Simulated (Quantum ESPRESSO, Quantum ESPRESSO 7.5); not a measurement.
## 2H-WSe2, 2 layers, AA' stacking, stepped through the field along the normal

Wanted: a table for 2H-WSe2, 2 layers, AA' stacking against the field along the normal, and what can be fitted to it.

Calculated with Quantum ESPRESSO 7.5; plane-wave DFT, PBE, GBRV ultrasoft pseudopotentials (geometry by pw.x at PBE-D3(BJ), GBRV ultrasoft).

### 1. Set-up

The cell holds 6 atoms: 4 Se and 2 W. Cell: a = 3.320 Å, b = 3.320 Å, c = 27.681 Å, α = 90.0°, β = 90.0°, γ = 120.0°. It derives from WSe2. Vacuum lies along c.

Coordinates:

```cif
data_structure
_symmetry_space_group_name_H-M 'P 1'
_symmetry_Int_Tables_number 1
_cell_length_a 3.3200
_cell_length_b 3.3200
_cell_length_c 27.6807
_cell_angle_alpha 90.000
_cell_angle_beta 90.000
_cell_angle_gamma 120.000
_cell_volume 264.23
loop_
_atom_site_label
_atom_site_type_symbol
_atom_site_fract_x
_atom_site_fract_y
_atom_site_fract_z
_atom_site_occupancy
Se1 Se 0.33333 0.66667 0.30707 1
W2 W 0.00000 0.00000 0.37464 1
Se3 Se 0.33333 0.66667 0.44220 1
Se4 Se 0.00000 0.00000 0.55780 1
W5 W 0.33333 0.66667 0.62536 1
Se6 Se 0.00000 0.00000 0.69293 1
```

Set-up: Cell and atoms are relaxed without a field with a D3(BJ) correction and then held. Sawtooth field with dipole correction, 17 Å of vacuum in the starting cell, Fermi-Dirac smearing of 0.002 Ry; bands along a path at each field.

Members -0.05, 0.1, -0.1, 0.2, -0.2, 0.3 and -0.3 took the same steps and show in the table alone.

### 2. Relaxing cell and ions of the reference

What the set-up leaves free in this member is relaxed.

ref.relax.in

```
&control
  prefix = 'ref.relax'
  outdir = './out'
  pseudo_dir = './pseudo'
  nstep = 80
  forc_conv_thr = 0.0004
  calculation = 'vc-relax'
  etot_conv_thr = 1e-06
/
&system
  ibrav = 0
  nat = 6
  ntyp = 2
  ecutwfc = 50
  ecutrho = 250
  vdw_corr = 'grimme-d3'
  dftd3_version = 4
  occupations = 'smearing'
  smearing = 'fd'
  degauss = 0.004
/
&electrons
  conv_thr = 1e-09
  mixing_beta = 0.4
  electron_maxstep = 120
  mixing_mode = 'plain'
/
&ions
/
&cell
  cell_dofree = '2Dxy'
  press_conv_thr = 0.3
/
ATOMIC_SPECIES
  Se  78.9710  se_pbe_v1.uspp.F.UPF
  W   183.8400  w_pbe_v1.2.uspp.F.UPF
CELL_PARAMETERS angstrom
  3.32000000000000 0.00000000000000 0.00000000000000
  -1.66000000000000 2.87520434056434 0.00000000000000
  0.00000000000000 0.00000000000000 27.68069586780981
ATOMIC_POSITIONS crystal
  Se  0.333333333300 0.666666666700 0.307073205117
  W   0.000000000000 0.000000000000 0.374635595018
  Se  0.333333333300 0.666666666700 0.442197984919
  Se  0.000000000000 0.000000000000 0.557802015081
  W   0.333333333300 0.666666666700 0.625364404982
  Se  0.000000000000 0.000000000000 0.692926794883
K_POINTS automatic
  12 12 1 0 0 0
```

On the command line:

```bash
OMP_NUM_THREADS=1 mpirun -n 4 pw.x -nk 4 -in ref.relax.in > ref.relax.out
```

The program printed:

```text
Program PWSCF v.7.5 starts
[citation notice left out]

     Parallel version (MPI & OpenMP), running on       4 processor cores
     Number of MPI processes:                 4
     Threads/MPI process:                     1

     MPI processes distributed on     1 nodes
[...]
Current dimensions of program PWSCF are:
     Max number of different atomic species (ntypx) = 10
     Max number of k-points (npk) =  40000
     Max angular momentum in pseudopotentials (lmaxx) =  4
     Message from routine setup:
     using ibrav=0 with symmetry is DISCOURAGED, use correct ibrav instead

     K-points division:     npool     =       4
     Subspace diagonalization in iterative solution of the eigenvalue problem:
     a serial algorithm will be used

     G-vector sticks info
     --------------------
     sticks:   dense  smooth     PW     G-vecs:    dense   smooth      PW
     Sum         673     547    163               119099    85165   14007

     Using Slab Decomposition

     bravais-lattice index     =            0
     lattice parameter (alat)  =       6.2739  a.u.
     unit-cell volume          =    1783.1193 (a.u.)^3
     number of atoms/cell      =            6
     number of atomic types    =            2
     number of electrons       =        52.00
     number of Kohn-Sham states=           31
     kinetic-energy cutoff     =      50.0000  Ry
     charge density cutoff     =     250.0000  Ry
     scf convergence threshold =      1.0E-09
     mixing beta               =       0.4000
     number of iterations used =            8  plain     mixing
     energy convergence thresh.=      1.0E-06
     force convergence thresh. =      4.0E-04
     press convergence thresh. =      3.0E-01
     Exchange-correlation= SLA  PW   PBE  PBE
                           (   1   4   3   4   0   0   0)
     nstep                     =           80

     celldm(1)=   6.273891  celldm(2)=   0.000000  celldm(3)=   0.000000
     celldm(4)=   0.000000  celldm(5)=   0.000000  celldm(6)=   0.000000

     crystal axes: (cart. coord. in units of alat)
               a(1) = (   1.000000   0.000000   0.000000 )
               a(2) = (  -0.500000   0.866025   0.000000 )
               a(3) = (   0.000000   0.000000   8.337559 )

     reciprocal axes: (cart. coord. in units 2 pi/alat)
               b(1) = (  1.000000  0.577350 -0.000000 )
               b(2) = (  0.000000  1.154701  0.000000 )
               b(3) = (  0.000000 -0.000000  0.119939 )

     PseudoPot. # 1 for Se read from file:
     ./pseudo/se_pbe_v1.uspp.F.UPF
     Pseudo is Ultrasoft + core correction, Zval =  6.0
     Generated by new atomic code, or converted to UPF format
     Using radial grid of  877 points,  6 beta functions with:
                l(1) =   0
                l(2) =   0
                l(3) =   1
                l(4) =   1
                l(5) =   2
                l(6) =   2
     Q(r) pseudized with  8 coefficients,  rinner =    1.300   1.300   1.300
                                                       1.300   1.300

     PseudoPot. # 2 for W  read from file:
     ./pseudo/w_pbe_v1.2.uspp.F.UPF
     Pseudo is Ultrasoft + core correction, Zval = 14.0
     Generated by new atomic code, or converted to UPF format
     Using radial grid of  923 points,  8 beta functions with:
                l(1) =   0
                l(2) =   0
                l(3) =   0
                l(4) =   1
                l(5) =   1
                l(6) =   2
                l(7) =   2
                l(8) =   3
     Q(r) pseudized with  6 coefficients,  rinner =    1.350   1.350   1.350
                                                       1.350   1.350   1.350
                                                       1.350

     atomic species   valence    mass     pseudopotential
     Se                6.00    78.97100     Se( 1.00)
     W                14.00   183.84000     W ( 1.00)

     12 Sym. Ops., with inversion, found ( 6 have fractional translation)

   Cartesian axes

     site n.     atom                  positions (alat units)
         1        Se     tau(   1) = (  -0.0000000   0.5773503   2.5602410  )
         2        W      tau(   2) = (   0.0000000   0.0000000   3.1235464  )
         3        Se     tau(   3) = (  -0.0000000   0.5773503   3.6868518  )
         4        Se     tau(   4) = (   0.0000000   0.0000000   4.6507072  )
         5        W      tau(   5) = (  -0.0000000   0.5773503   5.2140126  )
         6        Se     tau(   6) = (   0.0000000   0.0000000   5.7773180  )

     --------------------------------------------
     DFT-D3 Dispersion Correction (3-body terms):
     --------------------------------------------
       Reference C6 values for interpolation:

         atom   Coordination number   C6
         Se         0.000           427.35
         Se         0.990           427.57
         Se         1.981           421.05
         W          0.000          1628.72
         W          1.929          1086.81
         W         10.915           796.19

       Values used:

         atom   Coordination number  R0_AB[au]  C6      C8
         Se         3.683            3.332    421.05  29958.36
         W          8.392            3.766    796.19 128250.55
         Se         3.790            3.332    421.05  29958.36
         Se         3.790            3.332    421.05  29958.36
         W          8.392            3.766    796.19 128250.55
         Se         3.683            3.332    421.05  29958.36

         Molecular C6 ( Ry / a.u.^6 ) =     19173.74

     number of k points=    19  Fermi-Dirac smearing, width (Ry)=  0.0040
                       cart. coord. in units 2pi/alat
        k(    1) = (   0.0000000   0.0000000   0.0000000), wk =   0.0138889
        k(    2) = (   0.0000000   0.0962250   0.0000000), wk =   0.0833333
        k(    3) = (   0.0000000   0.1924501   0.0000000), wk =   0.0833333
        k(    4) = (   0.0000000   0.2886751   0.0000000), wk =   0.0833333
        k(    5) = (   0.0000000   0.3849002   0.0000000), wk =   0.0833333
        k(    6) = (   0.0000000   0.4811252   0.0000000), wk =   0.0833333
        k(    7) = (   0.0000000  -0.5773503   0.0000000), wk =   0.0416667
        k(    8) = (   0.0833333   0.1443376   0.0000000), wk =   0.0833333
        k(    9) = (   0.0833333   0.2405626   0.0000000), wk =   0.1666667
        k(   10) = (   0.0833333   0.3367877   0.0000000), wk =   0.1666667
[...]
k(   19) = (   0.3333333   0.5773503   0.0000000), wk =   0.0277778

     Dense  grid:   119099 G-vectors     FFT dimensions: (  36,  36, 270)

[...]
per-process dynamical memory:   147.7 Mb

     Self-consistent Calculation

     iteration #  1     ecut=    50.00 Ry     beta= 0.40
     Davidson diagonalization with overlap
     ethr =  1.00E-06,  avg # of iterations = 11.6

     negative rho (up, down):  1.373E-01 0.000E+00

     total cpu time spent up to now is      139.6 secs

     total energy              =    -493.08713796 Ry
     estimated scf accuracy    <       0.00737713 Ry

[...]
iteration # 12     ecut=    50.00 Ry     beta= 0.40
[...]
negative rho (up, down):  1.372E-01 0.000E+00

[...]
End of self-consistent calculation

[...]
the Fermi energy is     3.1492 ev

!    total energy              =    -493.09008320 Ry
     estimated scf accuracy    <          9.0E-10 Ry
     smearing contrib. (-TS)   =      -0.00000013 Ry
     internal energy E=F+TS    =    -493.09008307 Ry

     The total energy is F=E-TS. E is the sum of the following terms:
     one-electron contribution =   -2754.91550632 Ry
     hartree contribution      =    1383.11240120 Ry
     xc contribution           =    -201.28932283 Ry
     ewald contribution        =    1080.16494588 Ry
     DFT-D3 Dispersion         =      -0.16260100 Ry

     convergence has been achieved in  12 iterations

     negative rho (up, down):  1.372E-01 0.000E+00

     Forces acting on atoms (cartesian axes, Ry/au):

     atom    1 type  1   force =     0.00000000   -0.00000000    0.04060689
     atom    2 type  2   force =     0.00000000   -0.00000000    0.00168623
     atom    3 type  1   force =     0.00000000   -0.00000000   -0.03823035
     atom    4 type  1   force =    -0.00000000    0.00000000    0.03823035
     atom    5 type  2   force =    -0.00000000    0.00000000   -0.00168623
     atom    6 type  1   force =     0.00000000   -0.00000000   -0.04060689

     Total force =     0.078909     Total SCF correction =     0.000196

     Computing stress (Cartesian axis) and pressure

     negative rho (up, down):  1.372E-01 0.000E+00
          total   stress  (Ry/bohr**3)                   (kbar)     P=      -23.52
  -0.00007003  -0.00000000   0.00000000          -10.30       -0.00        0.00
   0.00000000  -0.00007003   0.00000000            0.00      -10.30        0.00
   0.00000000   0.00000000  -0.00033959            0.00        0.00      -49.96

     Energy error            =      2.9E-02 Ry
     Gradient error          =      4.1E-02 Ry/Bohr
     Cell gradient error     =      1.0E+01 kbar

     number of scf cycles    =   3
     number of bfgs steps    =   2

     enthalpy           old  =    -493.0607440094 Ry
     enthalpy           new  =    -493.0900831961 Ry

     CASE: enthalpy          _new < enthalpy          _old

     new trust radius        =       0.1192106628 bohr
     new conv_thr            =       0.0000000010 Ry

     new unit-cell volume =   1704.79368 a.u.^3 (   252.62436 Ang^3 )
     density =      4.49317 g/cm^3

CELL_PARAMETERS (angstrom)
   3.246263696   0.000000000   0.000000000
  -1.623131848   2.811346828   0.000000000
   0.000000000   0.000000000  27.680695868

ATOMIC_POSITIONS (crystal)
Se               0.3333333333        0.6666666667        0.3134398557
W               -0.0000000000       -0.0000000000        0.3747362153
Se               0.3333333333        0.6666666667        0.4360757055
Se              -0.0000000000       -0.0000000000        0.5639242945
W                0.3333333333        0.6666666667        0.6252637847
Se              -0.0000000000       -0.0000000000        0.6865601443

[...]
NEW-OLD atomic charge density approx. for the potential
     New effective cutoffs (rho, wfc):  261.18   52.29

     negative rho (up, down):  1.373E-01 0.000E+00

     total cpu time spent up to now is      189.7 secs

     per-process dynamical memory:   147.7 Mb

[...]
!    total energy              =    -493.09846919 Ry
[...]
Total force =     0.008780     Total SCF correction =     0.000071
[...]
number of bfgs steps    =   3
[...]
new trust radius        =       0.0214957388 bohr
[...]
!    total energy              =    -493.09916872 Ry
[...]
Total force =     0.007344     Total SCF correction =     0.000002
[...]
number of bfgs steps    =   4
[...]
new trust radius        =       0.0237383905 bohr
[...]
!    total energy              =    -493.09964599 Ry
[...]
Total force =     0.010010     Total SCF correction =     0.000032
[...]
number of bfgs steps    =   5
[...]
new trust radius        =       0.0261122295 bohr
[...]
!    total energy              =    -493.10205495 Ry
[...]
Total force =     0.020955     Total SCF correction =     0.000047
[...]
number of bfgs steps    =  17
[...]
new trust radius        =       0.1028309987 bohr
[...]
Self-consistent Calculation

     iteration #  1     ecut=    50.00 Ry     beta= 0.40
     Davidson diagonalization with overlap
     ethr =  1.00E-06,  avg # of iterations = 10.2

     negative rho (up, down):  1.411E-01 0.000E+00

     total cpu time spent up to now is      983.1 secs

     total energy              =    -493.10025798 Ry
     estimated scf accuracy    <       0.00489185 Ry

[...]
iteration # 12     ecut=    50.00 Ry     beta= 0.40
[...]
negative rho (up, down):  1.413E-01 0.000E+00

[...]
End of self-consistent calculation

          k = 0.0000 0.0000 0.0000 ( 10611 PWs)   bands (ev):

   -71.6447 -71.6447 -35.8958 -35.8958 -35.7624 -35.7624 -35.7624 -35.7624
   -12.5693 -12.4291 -11.3216 -11.1003  -4.2266  -3.6375  -0.4376   0.0138
     0.0138   0.0233   0.0233   0.7559   1.1518   1.1518   1.1817   1.1817
     1.8304   2.5271   5.3530   5.3531   5.3931   5.3931   5.5160

          k =-0.0000 0.0973 0.0000 ( 10569 PWs)   bands (ev):

   -71.6440 -71.6440 -35.8927 -35.8927 -35.7785 -35.7785 -35.7662 -35.7662
   -12.4634 -12.3236 -11.2652 -11.0498  -4.0927  -3.5037  -0.5763  -0.3076
    -0.2914   0.1147   0.1282   0.3535   0.9700   1.0034   1.1377   1.3170
     1.8298   2.4041   5.1154   5.1427   5.1511   5.2340   5.3387

          k =-0.0000 0.1945 0.0000 ( 10568 PWs)   bands (ev):

   -71.6421 -71.6421 -35.8843 -35.8843 -35.8224 -35.8224 -35.7765 -35.7764
   -12.1595 -12.0213 -11.1037 -10.9056  -3.7198  -3.1361  -1.0860  -1.0486
    -0.9370  -0.3285   0.3907   0.4180   0.5487   0.5868   0.9051   1.2429
     1.7266   1.9815   4.4348   4.7142   4.9254   5.0299   5.1779

          k =-0.0000 0.2918 0.0000 ( 10630 PWs)   bands (ev):

   -71.6395 -71.6395 -35.8818 -35.8818 -35.8728 -35.8728 -35.7905 -35.7905
   -11.7001 -11.5678 -10.8615 -10.6926  -3.2379  -2.7186  -1.9901  -1.8690
    -1.4709  -1.1243   0.0734   0.1211   0.5150   0.7731   0.8192   0.9007
     1.3842   1.4544   4.1754   4.6001   4.7526   4.8891   5.1084

          k =-0.0000 0.3891 0.0000 ( 10654 PWs)   bands (ev):

   -71.6368 -71.6368 -35.9404 -35.9404 -35.8613 -35.8612 -35.8045 -35.8045
   -11.1670 -11.0493 -10.5862 -10.4582  -3.2684  -3.0677  -2.4576  -2.0869
    -2.0133  -1.7624  -0.3203  -0.2687   0.2203   0.5521   1.0617   1.1228
     1.1957   1.2049   4.3897   4.6657   4.7620   4.7625   5.4927

          k =-0.0000 0.4864 0.0000 ( 10658 PWs)   bands (ev):

   -71.6349 -71.6349 -35.9830 -35.9830 -35.8528 -35.8528 -35.8147 -35.8147
   -10.7006 -10.6100 -10.3533 -10.2739  -3.8708  -3.7117  -2.7335  -2.5772
    -2.0640  -1.6928  -0.5754  -0.5214   0.1085   0.3270   1.1371   1.2817
     1.3369   1.4557   4.7633   4.8088   4.8235   5.0576   5.7863

[...]
k = 0.1685 0.486
[key lines of the parts left out:]
total energy              =    -493.10231809 Ry
the Fermi energy is     3.1409 ev
convergence has been achieved in  11 iterations
```

Elapsed: 22 min, on 4 MPI ranks of Arm Neoverse V1, shared host; peak memory 1.4 GiB.

The steps of the relaxation (22 of 24):

| step | energy less that of the first step (eV) | largest force (eV/Å) | volume (Å³) |
| --- | --- | --- | --- |
| 1 | 0.0000 | 2.6179 | 264.23 |
| 2 | -0.5869 | 1.9408 | 259.93 |
| 3 | -0.9861 | 1.0440 | 255.81 |
| 4 | -1.1002 | 0.1388 | 252.62 |
| 5 | -1.1097 | 0.1194 | 253.94 |
| 6 | -1.1162 | 0.1585 | 255.40 |
| 8 | -1.1243 | 0.0548 | 258.48 |
| 9 | -1.1246 | 0.0420 | 258.54 |
| 10 | -1.1249 | 0.0580 | 258.55 |
| 11 | -1.1255 | 0.0755 | 258.55 |
| 12 | -1.1263 | 0.0954 | 258.54 |
| 13 | -1.1277 | 0.1185 | 258.54 |
| 14 | -1.1297 | 0.1458 | 258.53 |
| 15 | -1.1326 | 0.1784 | 258.53 |
| 16 | -1.1368 | 0.2157 | 258.52 |
| 17 | -1.1426 | 0.2539 | 258.52 |
| 19 | -1.1525 | 0.2494 | 258.57 |
| 20 | -1.1557 | 0.1787 | 258.61 |
| 21 | -1.1580 | 0.1031 | 258.63 |
| 22 | -1.1592 | 0.0010 | 258.65 |
| 23 | -1.1592 | 0.0001 | 258.65 |
| 24 | -1.1568 | 0.0003 | 258.65 |

| cell as run | before | after | change |
| --- | --- | --- | --- |
| a (Å) | 3.320 | 3.285 | -1.1 % |
| b (Å) | 3.320 | 3.285 | -1.1 % |

The atoms that moved most (Å, along periodic axes as changes of fractional coordinates times the final cell, across vacuum about the mean position):

| atom | dx | dy | dz | length |
| --- | --- | --- | --- | --- |
| Se1 | 0.000 | 0.000 | 0.428 | 0.428 |
| Se6 | 0.000 | 0.000 | -0.428 | 0.428 |
| W5 | 0.000 | 0.000 | -0.243 | 0.243 |
| W2 | 0.000 | 0.000 | 0.243 | 0.243 |
| Se3 | 0.000 | 0.000 | 0.059 | 0.059 |
| Se4 | 0.000 | 0.000 | -0.059 | 0.059 |

The relaxed structure:

```xyz
6
Lattice="3.2847 0.0000 0.0000 -1.6424 2.8447 0.0000 0.0000 0.0000 27.6807" Properties=species:S:1:pos:R:3
Se    0.0000    1.8964    8.9277
W     0.0000    0.0000   10.6135
Se    0.0000    1.8964   12.2990
Se    0.0000    0.0000   15.3817
W     0.0000    1.8964   17.0672
Se    0.0000    0.0000   18.7529
```

 The last row is no step: it is a fresh SCF in the final cell with a new plane-wave basis, +2 meV from the row before.

Read from the output:

| Property | Result |
| --- | --- |
| free energy | -6709.0031 eV |
| Fermi energy | 3.132 eV |

(Continued in part 2 of 4.)

[Logs are printed without paths, hosts, clocks, repeated set-up lines and the standing remarks that a program may print on its own settings, such as how far it seeks lower states.]

[Hosts, paths, dates, database ids (printed as entryN), source tags and the programs' standing remarks are cut or masked in the printed files.]

[Maps of the electrostatic potential energy from the unnamed code leave out the sawtooth potential of an applied field or a dipole correction, so their vacuum need not be flat; planar profiles and work functions include it.]
